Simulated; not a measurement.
# La2O3-type Th₂N₃

Level of theory: DFT, r²SCAN, scalar-relativistic, no spin polarisation; plane waves to 500 eV with PAW datasets, Γ-centred 8×8×6 mesh, 0.05 eV Gaussian smearing; PAW files: the program's generated set soft_2.

```yaml
crystal:
  lattice:
    - [3.90992, 0.00000, 0.00000]
    - [-1.95496, 3.38609, 0.00000]
    - [0.00000, 0.00000, 6.14298]
  atoms:
    - { symbol: Th, position: [0.33333, 0.66667, 0.24919] }
    - { symbol: Th, position: [0.66667, 0.33333, 0.75081] }
    - { symbol: N, position: [0.00000, 0.00000, 0.00000] }
    - { symbol: N, position: [0.33333, 0.66667, 0.64171] }
    - { symbol: N, position: [0.66667, 0.33333, 0.35829] }
```

The start was a prototype's sites filled with these elements; the Crystallography Open Database holds the compound in this structure.

The cell has space group P-3m1 (read at 0.01 Å). In it the stress is 0.02, 0.02, -0.06, 0.00, 0.00, 0.00 GPa and the largest force component 0.009 eV/Å. Each change below starts from this cell, without further relaxation. Stress is in GPa, positive in compression, in the order xx, yy, zz, yz, xz, xy; energies are counted from the cell above and are free energies with the smearing's entropy, which match forces and stress in a metal.

Question: One atom was moved along a Cartesian axis, and these forces appeared. Which atom, and about how far?
| atom | Fx (eV/Å) | Fy | Fz |
| --- | --- | --- | --- |
| Th1 | 0.000 | 0.006 | 0.017 |
| Th2 | 0.000 | 0.005 | -0.016 |
| N3 | 0.000 | -0.201 | 0.000 |
| N4 | 0.000 | 0.098 | -0.011 |
| N5 | 0.000 | 0.092 | 0.010 |

Answer: Atom 3 (N) is moved by 0.08 Å along y; the energy changes by 8.0 meV per cell.

Question: A single strain component, atoms carried along, gave the stress 0.05, 0.07, 0.02, -0.01, 1.79, 0.33. Which component, and about how large?

Answer: An engineering strain of -2 % in xz; the energy changes by 9.1 meV per cell.

Question: All atoms and the cell are disturbed at random:
```
CELL_PARAMETERS angstrom
3.86105 0.00282 0.03118
-1.92808 3.35406 -0.04853
0.04899 -0.05975 6.15245
ATOMIC_POSITIONS crystal
Th 0.32506 0.64752 0.24808
Th 0.66029 0.33374 0.75238
N 0.01734 0.00995 0.00436
N 0.34995 0.68177 0.64037
N 0.64735 0.32703 0.35480
```
Give the energy change, the stress and the forces.

Answer: 108.3 meV per cell; stress 5.93, 4.27, 2.33, 1.33, -0.50, -2.61 GPa.
```tsv
atom	Fx (eV/Å)	Fy	Fz
Th1	-0.422	0.484	-0.095
Th2	0.280	0.360	-0.060
N3	-0.182	-0.096	-0.271
N4	-0.409	-0.532	0.075
N5	0.732	-0.216	0.352
```

Spin–orbit coupling, which matters for such heavy elements, is left out. The cell is a metal with an odd number of electrons, and spin polarisation wasn't tried.

Time and hardware: 4 timed runs behind this (r2SCAN single point; inputs of 5 atoms) took 14 to 24 s of wall time each, on 8 threads (processor not recorded). The program was a development build.
